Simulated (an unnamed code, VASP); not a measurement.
## Two plane-wave programs on Mn

```xyz
1
Lattice="2.4821 0.0000 0.0000 -1.2410 2.1495 0.0000 0.0000 0.0000 2.1337" Properties=species:S:1:pos:R:3 pbc="T T T"
Mn    0.0000    0.0000    0.0000
```

Alike in both runs: functional PBE; k mesh 27 × 27 × 26; occupations gaussian, width 0.1 eV; no spin polarisation.

The unnamed code relaxed the structure, and its values are those at the end. VASP's run is a single point on that final structure, the one shown.

```csv
,VASP,unnamed code
version,VASP 6.6.1,unnamed code
potentials or method,"VASP PAW PBE potentials, release 64 (Mn_pv)","scalar-relativistic, plane waves, PAW"
plane-wave cutoff (eV),520,420
valence electrons in the cell,13,15
```

|  | VASP | unnamed code | unnamed code less VASP |
| --- | --- | --- | --- |
| gap on the k mesh at the Fermi level (eV) | none | none | - |
| pressure (GPa) | 0.4 | 0.0 | -0.37 |

A gap of «none» marks a metal or a gap that the smearing closes. The functional is the same, so the differences come from potentials, cutoffs and numerics. The two sets of potentials don't hold the same shells in valence.

Caveats: the run has no spin polarisation. Spin polarisation is off, so any magnetic state and its effect on volume and gap are missing.
